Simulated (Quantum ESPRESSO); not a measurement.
# CuO (P6_3mc) in Quantum ESPRESSO: equation of state

Aim: energy against volume of CuO in PBE, for its equilibrium volume and stiffness.

Program: Quantum ESPRESSO 7.5. These are calculated values, not measurements. Logs are shortened: lines on timing, memory, paths and dates and some standing lists are left out, and cuts for length are marked.

## Step 1: The crystal as given

It takes space group P6_3mc (No. 186, hexagonal). The conventional cell has a = 3.288 Å, b = 3.288 Å, c = 5.385 Å, α = 90.00°, β = 90.00°, γ = 120.00°. Around Cu (site symmetry 3m) lie 4 O at 2.01 to 2.02 Å. O (site symmetry 3m) has 4 Cu at 2.01 to 2.02 Å as nearest neighbours.

Measurements of this composition are mostly on another form, of space group No. 15.

## Step 2: Single point, PBE, 11.85 Å³/atom

pw.in

```
&CONTROL
  calculation = 'scf'
  prefix = 'pwscf'
  outdir = './tmp'
  pseudo_dir = './pseudo'
  tprnfor = .true.
  tstress = .true.
  disk_io = 'nowf'
/
&SYSTEM
  ibrav = 0
  nat = 4
  ntyp = 2
  ecutwfc = 55
  ecutrho = 440
  nbnd = 25
  occupations = 'smearing'
  smearing = 'fd'
  degauss = 0.00367493
/
&ELECTRONS
  conv_thr = 8d-10
  electron_maxstep = 120
  mixing_beta = 0.5
/
ATOMIC_SPECIES
Cu    63.5460 Cu.paw.z_11.ld1.psl.v1.0.0-low.upf
O     15.9990 O.pbe-n-kjpaw_psl.0.1.UPF
CELL_PARAMETERS angstrom
   3.2209030567    0.0000000000    0.0000000000
  -1.6104515235    2.7893838657    0.0000000000
   0.0000000000    0.0000000000    5.2750955479
ATOMIC_POSITIONS crystal
Cu     0.6666666667    0.3333333333    0.0000000000
Cu     0.3333333333    0.6666666667    0.5000000000
O      0.6666666667    0.3333333333    0.6252000000
O      0.3333333333    0.6666666667    0.1252000000
K_POINTS automatic
9 9 5 0 0 0
```

Potentials or basis: SSSP 1.3 efficiency PBE.

Command:

```bash
OMP_NUM_THREADS=1 pw.x -in pw.in > pw.out
```

pw.out:

```text
This program is part of the open-source Quantum ESPRESSO suite
     for quantum simulation of materials; please cite
         "P. Giannozzi et al., J. Phys.:Condens. Matter 21 395502 (2009);
         "P. Giannozzi et al., J. Phys.:Condens. Matter 29 465901 (2017);
         "P. Giannozzi et al., J. Chem. Phys. 152 154105 (2020);
     in publications or presentations arising from this work. More details at

     file Cu.paw.z_11.ld1.psl.v1.0.0-low.upf: wavefunction(s)  4S 3D renormalized
     file O.pbe-n-kjpaw_psl.0.1.UPF: wavefunction(s)  2P renormalized
     Message from routine setup:
     using ibrav=0 with symmetry is DISCOURAGED, use correct ibrav instead

     G-vector sticks info
     --------------------
     sticks:   dense  smooth     PW     G-vecs:    dense   smooth      PW
     Sum        1135     559    163                49861    17609    2875

     Using Slab Decomposition

     bravais-lattice index     =            0
     lattice parameter (alat)  =       6.0866  a.u.
     unit-cell volume          =     319.8253 (a.u.)^3
     number of atoms/cell      =            4
     number of atomic types    =            2
     number of electrons       =        34.00
     number of Kohn-Sham states=           25
     kinetic-energy cutoff     =      55.0000  Ry
     charge density cutoff     =     440.0000  Ry
     scf convergence threshold =      8.0E-10
     mixing beta               =       0.5000
     number of iterations used =            8  plain     mixing
     Exchange-correlation= SLA  PW   PBX  PBC
                           (   1   4   3   4   0   0   0)

     celldm(1)=   6.086625  celldm(2)=   0.000000  celldm(3)=   0.000000
     celldm(4)=   0.000000  celldm(5)=   0.000000  celldm(6)=   0.000000

     crystal axes: (cart. coord. in units of alat)
               a(1) = (   1.000000   0.000000   0.000000 )
               a(2) = (  -0.500000   0.866025   0.000000 )
               a(3) = (   0.000000   0.000000   1.637769 )

     reciprocal axes: (cart. coord. in units 2 pi/alat)
               b(1) = (  1.000000  0.577350 -0.000000 )
               b(2) = (  0.000000  1.154701  0.000000 )
               b(3) = (  0.000000 -0.000000  0.610587 )

     PseudoPot. # 1 for Cu read from file:
     Cu.paw.z_11.ld1.psl.v1.0.0-low.upf
     Pseudo is Projector augmented-wave + core cor, Zval = 11.0
     Generated using &quot;atomic&quot; code by A. Dal Corso  v.6.3MaX
     Shape of augmentation charge: PSQ
     Using radial grid of 1199 points,  6 beta functions with:
                l(1) =   0
                l(2) =   0
                l(3) =   1
                l(4) =   1
                l(5) =   2
                l(6) =   2
     Q(r) pseudized with 0 coefficients

     PseudoPot. # 2 for O  read from file:
     O.pbe-n-kjpaw_psl.0.1.UPF
     Pseudo is Projector augmented-wave + core cor, Zval =  6.0
     Generated using "atomic" code by A. Dal Corso  v.5.0.99 svn rev. 10869
     Shape of augmentation charge: BESSEL
     Using radial grid of 1095 points,  4 beta functions with:
                l(1) =   0
                l(2) =   0
                l(3) =   1
                l(4) =   1
     Q(r) pseudized with 0 coefficients

     atomic species   valence    mass     pseudopotential
     Cu               11.00    63.54600     Cu( 1.00)
     O                 6.00    15.99900     O ( 1.00)

     12 Sym. Ops. (no inversion) found ( 6 have fractional translation)

   Cartesian axes

     site n.     atom                  positions (alat units)
         1        Cu     tau(   1) = (   0.5000000   0.2886751   0.0000000  )
         2        Cu     tau(   2) = (   0.0000000   0.5773503   0.8188846  )
         3        O      tau(   3) = (   0.5000000   0.2886751   1.0239333  )
         4        O      tau(   4) = (   0.0000000   0.5773503   0.2050487  )

     number of k points=    36  Fermi-Dirac smearing, width (Ry)=  0.0037
                       cart. coord. in units 2pi/alat
        k(    1) = (   0.0000000   0.0000000   0.0000000), wk =   0.0049383
        k(    2) = (   0.0000000   0.0000000   0.1221173), wk =   0.0098765
        k(    3) = (   0.0000000   0.0000000   0.2442347), wk =   0.0098765
        k(    4) = (   0.0000000   0.1283001   0.0000000), wk =   0.0296296
        k(    5) = (   0.0000000   0.1283001   0.1221173), wk =   0.0592593
        k(    6) = (   0.0000000   0.1283001   0.2442347), wk =   0.0592593
[... 28 lines left out ...]
        k(   35) = (   0.3333333   0.5773503   0.1221173), wk =   0.0197531
        k(   36) = (   0.3333333   0.5773503   0.2442347), wk =   0.0197531

     Dense  grid:    49861 G-vectors     FFT dimensions: (  45,  45,  72)

     Smooth grid:    17609 G-vectors     FFT dimensions: (  30,  30,  48)

     Initial potential from superposition of free atoms

     starting charge      33.9995, renormalised to      34.0000
     Starting wfcs are   26 randomized atomic wfcs

     Self-consistent Calculation

[... 86 lines left out ...]
     5.3207   5.3207   5.4163   5.4163   6.3472   6.9451   7.5808   7.5808
     7.8249   7.8249  10.1557  11.4062  16.9952  18.5970  21.1925  21.1925
    21.5197

          k = 0.0000 0.1283 0.0000 (  2205 PWs)   bands (ev):

   -11.3968 -10.8060   1.5462   2.4056   2.6131   2.6287   2.7069   2.8294
     5.1411   5.1871   5.4550   5.5023   5.6335   7.0351   7.1959   7.6298
     7.9153   8.0251   9.0330  13.6213  15.2502  19.7482  21.1085  21.3482
    22.0092

          k = 0.0000 0.1283 0.1221 (  2201 PWs)   bands (ev):

   -11.3424 -10.8644   1.5672   2.2740   2.6163   2.6269   2.6974   2.8009
     5.1874   5.2241   5.4719   5.4812   5.8209   7.1030   7.2739   7.4172
     7.8280   7.9464   9.4831  12.9402  15.8895  19.8219  20.5794  21.1188
    21.1676

          k = 0.0000 0.1283 0.2442 (  2202 PWs)   bands (ev):

   -11.1979 -11.0154   1.6904   1.9617   2.6307   2.6671   2.6691   2.7350
     5.2967   5.3151   5.4101   5.4145   6.3588   6.9506   7.3137   7.4812
     7.5792   7.7389  10.5105  11.7462  17.0821  18.6301  20.2044  20.6633
    21.2359

          k = 0.0000 0.2566 0.0000 (  2196 PWs)   bands (ev):

   -11.2331 -10.7374   1.8191   2.0906   2.4521   2.6941   2.7545   2.9395
     5.0154   5.2043   5.3567   5.5202   5.7112   6.4262   6.8846   7.1592
     7.7102   7.8202  10.2107  14.6128  15.4186  17.8591  19.9227  21.2469
    21.2786

          k = 0.0000 0.2566 0.1221 (  2192 PWs)   bands (ev):

   -11.1864 -10.7853   1.7246   1.9689   2.5511   2.7108   2.7413   2.9082
     5.0868   5.2372   5.4486   5.4926   5.8231   6.5014   6.9787   7.0629
     7.6151   7.7349  10.4927  13.7311  16.1622  17.9842  19.6277  20.7690
    21.2539

          k = 0.0000 0.2566 0.2442 (  2205 PWs)   bands (ev):

   -11.0635 -10.9102   1.6543   1.7610   2.6545   2.7102   2.7605   2.8351
     5.2431   5.3202   5.3983   5.4176   6.3370   6.6624   6.8964   7.2196
     7.2272   7.5079  11.3179  12.4844  17.1309  17.9781  19.1987  19.7740
    21.3441

          k = 0.0000 0.3849 0.0000 (  2206 PWs)   bands (ev):

   -11.0269 -10.6719   1.6981   2.1061   2.3567   2.7757   2.8824   3.0813
     4.9523   5.2457   5.2908   5.5420   5.8271   5.8826   6.5044   6.6064
     7.4019   7.5495  11.6165  15.0990  15.8579  16.4307  18.7974  20.0519
    21.3332
[... 136 lines left out ...]
   -10.8281 -10.7425   1.6224   1.6488   2.5748   2.6105   3.0348   3.0895
     5.2159   5.3613   5.4879   5.4921   5.8774   6.0791   6.4226   6.4587
     6.9710   7.0873  13.0660  13.8542  16.7154  16.7453  18.1236  18.2823
    20.8480

          k = 0.2222 0.5132 0.0000 (  2209 PWs)   bands (ev):

   -10.7882 -10.6524   1.9468   2.1201   2.5891   2.6665   2.8346   3.0137
     5.0168   5.1108   5.3393   5.3805   5.6601   5.8133   6.0408   6.3129
     6.8240   7.0699  14.0092  15.2407  15.4826  16.4198  18.3166  19.0764
    19.7609

          k = 0.2222 0.5132 0.1221 (  2210 PWs)   bands (ev):

   -10.7729 -10.6629   1.8416   1.9547   2.5018   2.5717   3.0204   3.1004
     5.0729   5.2610   5.3647   5.4296   5.7127   5.7947   6.0468   6.3825
     6.7874   7.0489  14.0230  15.0077  15.6641  16.5082  17.6534  18.5748
    20.3393

          k = 0.2222 0.5132 0.2442 (  2209 PWs)   bands (ev):

   -10.7351 -10.6930   1.6885   1.7216   2.4787   2.5020   3.1497   3.1685
     5.1797   5.2614   5.5427   5.6207   5.6845   5.8012   6.1736   6.4111
     6.7872   6.9764  14.1889  14.5933  15.9623  16.4218  17.1701  17.7332
    21.6348

          k = 0.3333 0.5774 0.0000 (  2199 PWs)   bands (ev):

   -10.6966 -10.6966   2.2721   2.2829   2.4536   2.4536   2.8864   2.8864
     4.9858   5.1333   5.1333   5.2280   5.6985   5.9918   5.9918   6.6242
     6.6623   6.6623  15.2952  15.4097  15.4097  15.4566  18.4208  18.4208
    20.4032

          k = 0.3333 0.5774 0.1221 (  2208 PWs)   bands (ev):

   -10.6940 -10.6940   2.1798   2.1798   2.2720   2.2806   3.0728   3.0728
     5.0119   5.2072   5.2835   5.2835   5.7736   5.9563   5.9563   6.5208
     6.7248   6.7248  15.3173  15.4460  15.4883  15.4883  17.7164  17.7164
    20.8466

          k = 0.3333 0.5774 0.2442 (  2226 PWs)   bands (ev):

   -10.6897 -10.6897   1.9083   1.9083   2.2729   2.2761   3.2070   3.2070
     5.0766   5.1508   5.5588   5.5588   5.8561   5.8561   5.9826   6.2668
     6.8385   6.8385  15.3665  15.4146  15.7551  15.7551  16.6993  16.6993
    22.1253

     the Fermi energy is     7.2940 ev

!    total energy              =    -509.35977295 Ry
     total all-electron energy =     -6920.813090 Ry
     estimated scf accuracy    <          3.3E-10 Ry
     smearing contrib. (-TS)   =      -0.00348896 Ry
     internal energy E=F+TS    =    -509.35628399 Ry

     The total energy is F=E-TS. E is the sum of the following terms:
     one-electron contribution =    -106.79089570 Ry
     hartree contribution      =      91.45226465 Ry
     xc contribution           =    -103.86380567 Ry
     ewald contribution        =    -191.42009346 Ry
     one-center paw contrib.   =    -198.73375382 Ry

     convergence has been achieved in  10 iterations

     Forces acting on atoms (cartesian axes, Ry/au):

     atom    1 type  1   force =     0.00000000   -0.00000000   -0.00393289
     atom    2 type  1   force =     0.00000000    0.00000000   -0.00393289
     atom    3 type  2   force =     0.00000000    0.00000000    0.00393289
     atom    4 type  2   force =     0.00000000    0.00000000    0.00393289

     Total force =     0.007866     Total SCF correction =     0.000006

     Computing stress (Cartesian axis) and pressure

          total   stress  (Ry/bohr**3)                   (kbar)     P=      -27.39
  -0.00022991   0.00000000   0.00000000          -33.82        0.00        0.00
   0.00000000  -0.00022991   0.00000000            0.00      -33.82        0.00
   0.00000000   0.00000000  -0.00009869            0.00        0.00      -14.52

=------------------------------------------------------------------------------=
   JOB DONE.
=------------------------------------------------------------------------------=
```

It took 32 s on 1 thread of Intel Xeon Platinum 8488C (Sapphire Rapids), shared host; peak memory 0.25 GiB.

What came out:

* Free energy: -6930.1928 eV
* Pressure: -2.7 GPa
* Largest force: 0.101 eV/Å
* Band gap on the k mesh: none (metal or under the smearing width)

Caveat: the run has no spin polarisation; semilocal functionals often make such compounds metallic where correlation or magnetic order opens a gap, which also shifts bond lengths.

## Step 3: Single point, PBE, 12.10 Å³/atom

Changes to pw.in since step 2:

```diff
@@ -29,5 +29,5 @@
 CELL_PARAMETERS angstrom
-   3.2209030567    0.0000000000    0.0000000000
-  -1.6104515235    2.7893838657    0.0000000000
-   0.0000000000    0.0000000000    5.2750955479
+   3.2435862200    0.0000000000    0.0000000000
+  -1.6217931051    2.8090280613    0.0000000000
+   0.0000000000    0.0000000000    5.3122453321
 ATOMIC_POSITIONS crystal
```

Potentials or basis: SSSP 1.3 efficiency PBE.

Command:

```bash
OMP_NUM_THREADS=1 pw.x -in pw.in > pw.out
```

Wall time 31 s (1 thread of Intel Xeon Platinum 8488C (Sapphire Rapids), shared host); peak memory 0.26 GiB.

The run converged. Its results:

```
Free energy            : -6930.1699 eV
Pressure               : -5.2 GPa
Largest force          : 0.091 eV/Å
Band gap on the k mesh : none (metal or under the smearing width)
```

Caveat: the run has no spin polarisation; semilocal functionals often make such compounds metallic where correlation or magnetic order opens a gap, which also shifts bond lengths.

## Step 4: Single point, PBE, 12.35 Å³/atom

Changes to pw.in since step 3:

```diff
@@ -29,5 +29,5 @@
 CELL_PARAMETERS angstrom
-   3.2435862200    0.0000000000    0.0000000000
-  -1.6217931051    2.8090280613    0.0000000000
-   0.0000000000    0.0000000000    5.3122453321
+   3.2659564870    0.0000000000    0.0000000000
+  -1.6329782385    2.8284012808    0.0000000000
+   0.0000000000    0.0000000000    5.3488826646
 ATOMIC_POSITIONS crystal
```

Command:

```bash
OMP_NUM_THREADS=1 pw.x -in pw.in > pw.out
```

Run time: 32 s. Hardware: 1 thread of Intel Xeon Platinum 8488C (Sapphire Rapids), shared host; peak memory 0.26 GiB.

It converged, with:

```
Free energy            : -6930.1322 eV
Pressure               : -7.5 GPa
Largest force          : 0.082 eV/Å
Band gap on the k mesh : none (metal or under the smearing width)
```

Caveat: the run has no spin polarisation; semilocal functionals often make such compounds metallic where correlation or magnetic order opens a gap, which also shifts bond lengths.

## Step 5: Single point, PBE, 12.60 Å³/atom

Changes to pw.in since step 4:

```diff
@@ -29,5 +29,5 @@
 CELL_PARAMETERS angstrom
-   3.2659564870    0.0000000000    0.0000000000
-  -1.6329782385    2.8284012808    0.0000000000
-   0.0000000000    0.0000000000    5.3488826646
+   3.2880244300    0.0000000000    0.0000000000
+  -1.6440122100    2.8475126800    0.0000000000
+   0.0000000000    0.0000000000    5.3850248600
 ATOMIC_POSITIONS crystal
```

Command:

```bash
OMP_NUM_THREADS=1 pw.x -in pw.in > pw.out
```

Wall time 33 s (1 thread of Intel Xeon Platinum 8488C (Sapphire Rapids), shared host); peak memory 0.27 GiB.

Results (log left out):

| Property | Result |
| --- | --- |
| Free energy | -6930.0813 eV |
| Pressure | -9.4 GPa |
| Largest force | 0.074 eV/Å |
| Band gap on the k mesh | none (metal or under the smearing width) |

Caveat: the run has no spin polarisation; semilocal functionals often make such compounds metallic where correlation or magnetic order opens a gap, which also shifts bond lengths.

## Step 6: Single point, PBE, 12.86 Å³/atom

Changes to pw.in since step 5:

```diff
@@ -29,5 +29,5 @@
 CELL_PARAMETERS angstrom
-   3.2880244300    0.0000000000    0.0000000000
-  -1.6440122100    2.8475126800    0.0000000000
-   0.0000000000    0.0000000000    5.3850248600
+   3.3098000608    0.0000000000    0.0000000000
+  -1.6549000254    2.8663709294    0.0000000000
+   0.0000000000    0.0000000000    5.4206883156
 ATOMIC_POSITIONS crystal
```

Potentials or basis: SSSP 1.3 efficiency PBE.

Command:

```bash
OMP_NUM_THREADS=1 pw.x -in pw.in > pw.out
```

It took 34 s on 1 thread of Intel Xeon Platinum 8488C (Sapphire Rapids), shared host; peak memory 0.27 GiB.

The run converged. Its results:

```
Free energy            : -6930.0188 eV
Pressure               : -11.1 GPa
Largest force          : 0.066 eV/Å
Band gap on the k mesh : none (metal or under the smearing width)
```

Caveat: the run has no spin polarisation; semilocal functionals often make such compounds metallic where correlation or magnetic order opens a gap, which also shifts bond lengths.

## Step 7: Single point, PBE, 13.11 Å³/atom

Changes to pw.in since step 6:

```diff
@@ -29,5 +29,5 @@
 CELL_PARAMETERS angstrom
-   3.3098000608    0.0000000000    0.0000000000
-  -1.6549000254    2.8663709294    0.0000000000
-   0.0000000000    0.0000000000    5.4206883156
+   3.3312928712    0.0000000000    0.0000000000
+  -1.6656464306    2.8849842492    0.0000000000
+   0.0000000000    0.0000000000    5.4558885767
 ATOMIC_POSITIONS crystal
```

Command:

```bash
OMP_NUM_THREADS=1 pw.x -in pw.in > pw.out
```

Run time: 36 s. Hardware: 1 thread of Intel Xeon Platinum 8488C (Sapphire Rapids), shared host; peak memory 0.28 GiB.

It converged, with:

```
Free energy            : -6929.9461 eV
Pressure               : -12.7 GPa
Largest force          : 0.059 eV/Å
Band gap on the k mesh : none (metal or under the smearing width)
```

Caveat: the run has no spin polarisation; semilocal functionals often make such compounds metallic where correlation or magnetic order opens a gap, which also shifts bond lengths.

## Step 8: Single point, PBE, 13.36 Å³/atom

Changes to pw.in since step 7:

```diff
@@ -29,5 +29,5 @@
 CELL_PARAMETERS angstrom
-   3.3312928712    0.0000000000    0.0000000000
-  -1.6656464306    2.8849842492    0.0000000000
-   0.0000000000    0.0000000000    5.4558885767
+   3.3525118693    0.0000000000    0.0000000000
+  -1.6762559295    2.9033604405    0.0000000000
+   0.0000000000    0.0000000000    5.4906403963
 ATOMIC_POSITIONS crystal
```

Command:

```bash
OMP_NUM_THREADS=1 pw.x -in pw.in > pw.out
```

Run time: 36 s. Hardware: 1 thread of Intel Xeon Platinum 8488C (Sapphire Rapids), shared host; peak memory 0.28 GiB.

It converged, with:

| Item | Value |
| --- | --- |
| Free energy | -6929.8643 eV |
| Pressure | -14.0 GPa |
| Largest force | 0.053 eV/Å |
| Band gap on the k mesh | none (metal or under the smearing width) |

Caveat: the run has no spin polarisation; semilocal functionals often make such compounds metallic where correlation or magnetic order opens a gap, which also shifts bond lengths.

## Step 9: Equation of state, PBE

Potentials or basis: SSSP 1.3 efficiency PBE.

No new run: the results of the series are fitted here.

What came out:

| Property | Result |
| --- | --- |
| Equilibrium volume | 11.64 Å³/atom (rough: see the caveat) |
| Bulk modulus at fixed shape and positions | 137 GPa (rough) |

Energy against volume, from the lowest point:
| volume (Å³/atom) | energy (meV/atom) |
| --- | --- |
| 11.848 | 0.00 |
| 12.100 | 5.72 |
| 12.352 | 15.13 |
| 12.605 | 27.87 |
| 12.857 | 43.49 |
| 13.109 | 61.66 |
| 13.361 | 82.11 |

Caveat: the minimum lies near or beyond the end of the volumes run; the cell was scaled at fixed shape and fractional positions, which overstates the stiffness of a crystal with free parameters, most of all of layers and chains; the run has no spin polarisation.
